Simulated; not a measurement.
Level of theory: DFT PBE, scalar-relativistic, plane waves, PAW. Cutoff 420 eV, Γ-centred meshes of about 0.25 Å⁻¹ or finer for metals and 0.3 Å⁻¹ for insulators (2π included), Gaussian smearing. No spin polarisation.

A search over trial structures of Ta2SN4 gave this relaxed cell.

```xyz
7
Lattice="3.2201 -3.6001 0.0445 3.2201 3.6001 0.0445 -1.6912 0.0000 5.8412" Properties=species:S:1:pos:R:3 pbc="T T T"
Ta    2.4867    1.7995    3.1329
Ta    2.4867   -1.7995    3.1329
S     4.0720    0.0000    5.0813
N     4.1104   -1.8834    2.1515
N    -0.9278    0.0000    4.0106
N     4.1104    1.8834    2.1515
N     2.6577    0.0000    4.0603
```

Wave vectors count in units of this cell's reciprocal vectors.

Problem. Is this structure dynamically stable?

Solution. No. The phonons on a 2×2×1 q mesh of the computed 7-atom cell go imaginary, to 198i cm⁻¹ at q = (0.00, 0.00, 0.00). With atoms moved at random and symmetry off, it falls by 37 meV/atom into P1 (No. 1). Conventional cell: a = 4.825 Å, b = 4.829 Å, c = 5.748 Å, α = 100.9°, β = 100.6°, γ = 96.1°. Ta on its first site is surrounded by 2 N at 1.90 Å, 2 N at 2.04–2.05 Å, 1 S at 2.74 Å and 1 Ta at 3.13 Å; Ta on its second site has 2 N at 1.90 Å, 2 N at 2.04–2.05 Å, 1 S at 2.75 Å and 1 Ta at 3.13 Å; S has 2 N at 1.72 Å and 2 Ta at 2.74–2.75 Å; N on its first site is surrounded by 2 Ta at 1.90 Å; 3 more sites not described.

```yaml
crystal:
  lattice:
    - [4.82532, 0.00000, 0.00000]
    - [-0.51511, 4.80125, 0.00000]
    - [-1.05475, -1.20346, 5.52071]
  atoms:
    - { symbol: Ta, position: [0.25745, 0.77623, 0.52724] }
    - { symbol: Ta, position: [0.77195, 0.29141, 0.52552] }
    - { symbol: S, position: [0.91350, 0.80168, 0.85846] }
    - { symbol: N, position: [0.98589, 0.46731, 0.33129] }
    - { symbol: N, position: [0.02331, 0.04384, 0.69856] }
    - { symbol: N, position: [0.45605, 0.00921, 0.35980] }
    - { symbol: N, position: [0.59185, 0.61031, 0.69912] }
```

No dispersion correction is applied, so the spacing and binding between layers, chains or molecules are poorly described. Spin–orbit coupling, which can matter for Ta, is left out.

Wall-clock times, where recorded: PBE cell relaxation (2 runs, 7 atoms), 8.1 to 12 min each on one thread; PBE phonon run, 33 min on 3 threads. They ran on Intel Xeon at 2.5 GHz (Skylake/Cascade Lake). Launch command of the longest: `dft run input.yaml --threads 3 --pin off --max-ram 7680MiB --backend cpu --events-out ev --progress --plain --runs-dir out`. Each time covers all that its run computed. The hosts were shared, so the times are rough. The program was a development build.
